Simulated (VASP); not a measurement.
# From VASP inputs to the unnamed code: SnGe (zincblende)

INCAR

```
EDIFFG = -5E-3
ENCUT = 600
GGA = PE
ISMEAR = -1
SIGMA = 0.02
NBANDS = 21
LREAL = .FALSE.
NELM = 120
LCHARG = .FALSE.
NSW = 40
EDIFF = 1E-7
LASPH = .TRUE.
PREC = Accurate
IBRION = 2
ISIF = 3
LWAVE = .FALSE.
```

KPOINTS

```
KPOINTS created by Atomic Simulation Environment
0
Gamma
6 6 6
0 0 0
```

POSCAR

```
Sn Ge
 1.0000000000000000
     0.0000000000000000    2.9854782420000001    2.9854782420000001
     2.9854782420000001    0.0000000000000000    2.9854782420000001
     2.9854782420000001    2.9854782420000001    0.0000000000000000
 Sn  Ge
   1   1
Cartesian
  0.0000000000000000  0.0000000000000000  0.0000000000000000
  1.4927391210000001  1.4927391210000001  1.4927391210000001
```

VASP ran with the recommended PBE PAW datasets (28 valence electrons in the cell).

Task: Write an unnamed-code input for this cell and level of theory.

Result: 

```yaml
crystal:
  lattice:
    - [0.0, 2.985478242, 2.985478242]
    - [2.985478242, 0.0, 2.985478242]
    - [2.985478242, 2.985478242, 0.0]
  atoms:
    - { symbol: Sn, position: [0.0, 0.0, 0.0] }
    - { symbol: Ge, position: [0.25, 0.25, 0.25] }
kpoints:
  mp_grid: { grid: [6, 6, 6] }
hamiltonian:
  xc: pbe
scf:
  occupations: { method: fermi_dirac, width: 0.02 }
relax:
  f_tol: 0.005
  cell: {}
```

Other inputs would serve too.

|  | VASP | unnamed code |
| --- | --- | --- |
| relaxed cell vector lengths | 4.397, 4.397, 4.397 Å | 4.397, 4.397, 4.397 Å |
| relaxed cell volume | 60.13 Å³ | 60.11 Å³ |

Each program uses its own PAW datasets. VASP's cell holds 28 valence electrons and the unnamed code's 28.

Timing: the PBE relaxation behind this (2 atoms in its input) took 16 s (wall time) on one MPI rank of Intel Xeon 6975P-C. Launch command: `mpirun -np 1 vasp_std`. The host was shared with other jobs.
